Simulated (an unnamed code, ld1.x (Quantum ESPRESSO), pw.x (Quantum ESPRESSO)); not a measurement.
boron (B): does the PAW potential hold in the solid?

B (Z = 5), PAW, made with ld1.x (Quantum ESPRESSO) 7.5 (PBE, scalar-relativistic). Core [He], reference 2s2 2p1. Waves: 2s (bound): rcut 1.00, rcutus 1.20 bohr; 2s channel at 4.35 Ry: rcut 1.00, rcutus 1.20 bohr; 2p (bound): rcut 3.05, rcutus 3.90 bohr; 2p channel at 3 Ry: rcut 3.05, rcutus 3.90 bohr; 3d channel at 0.2 Ry: rcut 2.80, rcutus 3.80 bohr; 3d channel at 0.75 Ry: rcut 2.80, rcutus 3.80 bohr. Local part: all-electron potential smoothed inside 1.40 bohr (lloc = -1). Core correction: Bessel-smoothed model core inside 1.05 bohr. Augmentation charge: BESSEL, radius 0.70 bohr.

Atomic tests: cutoffs needed: 18 Ry and 30 Ry (the cutoffs (Ry, on a coarse ladder) from which the occupation-weighted sum of valence levels, in a spherical-Bessel basis at the reference potential, stays within 10 and 1 mRy of its value at 400 Ry); ghost test: no extra level below or beside the all-electron valence levels (s, p, d, f tested) (spherical-Bessel basis up to 400 Ry, 20 bohr box); configuration tests: test run stopped at test 1 of 7 (negative rho).

Crystal test: diamond B in pw.x 7.5, no spin, 11³ k-points, Fermi–Dirac smearing 0.01 Ry, cutoffs 40/320 Ry. The lattice is a test structure that the element need not adopt, and mesh and smearing are coarse.

pw.x input:

```
&control
  calculation='scf', prefix='x', pseudo_dir='./', outdir='./tmp', tstress=.true., disk_io='low'
/
&system
  ibrav=0, nat=2, ntyp=1, ecutwfc=40, ecutrho=320, nbnd=10,
  occupations='smearing', smearing='fd', degauss=0.01
/
&electrons
  conv_thr=1e-09, mixing_beta=0.4, electron_maxstep=70
/
ATOMIC_SPECIES
B 1.0 B.UPF
CELL_PARAMETERS angstrom
  0.00000000 2.02591281 2.02591281
  2.02591281 0.00000000 2.02591281
  2.02591281 2.02591281 0.00000000
ATOMIC_POSITIONS crystal
B 0.0000 0.0000 0.0000
B 0.2500 0.2500 0.2500
K_POINTS automatic
11 11 11 0 0 0
```

```bash
pw.x < B.scf.in > B.scf.out
```

Problem. How does the run end?

Solution. Failed (c_bands: too many bands are not converged). The largest radius (3.90 bohr) exceeds half the bond length (1.66 bohr), so the spheres overlap, which is one possible source of error among others. Atomic configuration tests: test run stopped at test 1 of 7 (negative rho). The logarithmic derivative shows an extra or strongly shifted pseudo pole above the reference energy (d near 0.99 Ry). The log shows:

```
     c_bands:  1 eigenvalues not converged
     [... 17 repeated lines left out ...]
     negative rho (up, down):  7.658E+01 0.000E+00
     total energy              =     -32.52385005 Ry
     estimated scf accuracy    <    6842.82692424 Ry
     iteration #  2     ecut=    40.00 Ry     beta= 0.40
     negative rho (up, down):  3.097E+02 0.000E+00
     total energy              =    3580.83195507 Ry
     estimated scf accuracy    <   14965.82787599 Ry
     iteration #  3     ecut=    40.00 Ry     beta= 0.40
     [... 38 repeated lines left out ...]
     negative rho (up, down):  3.346E+02 0.000E+00
     total energy              =    9766.35245593 Ry
     estimated scf accuracy    <   60559.00165610 Ry
     iteration #  4     ecut=    40.00 Ry     beta= 0.40
     [... 54 repeated lines left out ...]
     negative rho (up, down):  1.845E+02 0.000E+00
     total energy              =    3609.59434120 Ry
     estimated scf accuracy    <   16350.29668309 Ry
     [... 39 iterations left out ...]
     iteration # 44     ecut=    40.00 Ry     beta= 0.40
     [... 3 repeated lines left out ...]
     negative rho (up, down):  1.019E+03 0.000E+00
     total energy              =   -7618.48554116 Ry
     estimated scf accuracy    <   54922.31599948 Ry
     iteration # 45     ecut=    40.00 Ry     beta= 0.40
     [... 36 repeated lines left out ...]
     negative rho (up, down):  5.489E+02 0.000E+00
     total energy              =    8358.09771852 Ry
     estimated scf accuracy    <      21.58780265 Ry
     iteration # 46     ecut=    40.00 Ry     beta= 0.40
     [... 55 repeated lines left out ...]
     negative rho (up, down):  2.950E+03 0.000E+00
     total energy              =   33293.78273612 Ry
     estimated scf accuracy    <   37796.28274710 Ry
     iteration # 47     ecut=    40.00 Ry     beta= 0.40
     [... 20 repeated lines left out ...]
     Error in routine c_bands (1):
     too many bands are not converged
```
